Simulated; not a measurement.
# Calculated N-14 nuclear quadrupole resonance for SnH₈N₂F₆

Cell: a Materials Project structure (computed, not necessarily an observed phase), its atoms then relaxed with PBE in this cell.

Space group P-3m1 (No. 164); a = 6.2864, c = 4.8407 Å, γ = 120.00°.

```
site  Wyckoff  site symmetry       x       y       z
  Sn       1a           -3m.  0.0000  0.0000  0.0000
  H2       2d            3m.  0.3333  0.6667  0.8670
  H4       6i            .m.  0.5110  0.7555  0.5789
   N       2d            3m.  0.3333  0.6667  0.6547
   F       6i            .m.  0.3050  0.1525  0.7684
```

One atom of each set is listed.

Method: Kohn–Sham DFT, r2SCAN, plane waves and PAW, scalar-relativistic, 500 eV cutoff, Γ-centred 4×4×4 k-points, Fermi–Dirac smearing 0.02 eV.

N-14: I = 1, Q = 20.44 mb (year-2017 value). Static lattice, zero field.

Problem. At which frequencies do the N-14 NQR lines lie?

Solution. For I = 1 the lines are ν± = (3/4)|C_Q|(1 ± η/3) and ν₀ = |C_Q|η/2.

```tsv
site	atoms	V_zz (10²¹ V/m²)	C_Q (MHz)	η	line frequencies (MHz)
N	2	0.59	0.292	0.00	0.219
```

An axis of threefold or higher order runs through N, so V_zz lies along it and η is zero.

The largest force is 0.4 eV/Å, so the atoms aren't at the calculated equilibrium and relaxing them would move these values.

The run took 21 s of wall time (21 s of CPU time) and 0.84 GiB at its peak, on 1 thread of Arm Neoverse V2 (aarch64; 8 cores open to the job, memory cap 2.5 GiB, no GPU), a shared host with a load of 0.9 a core.
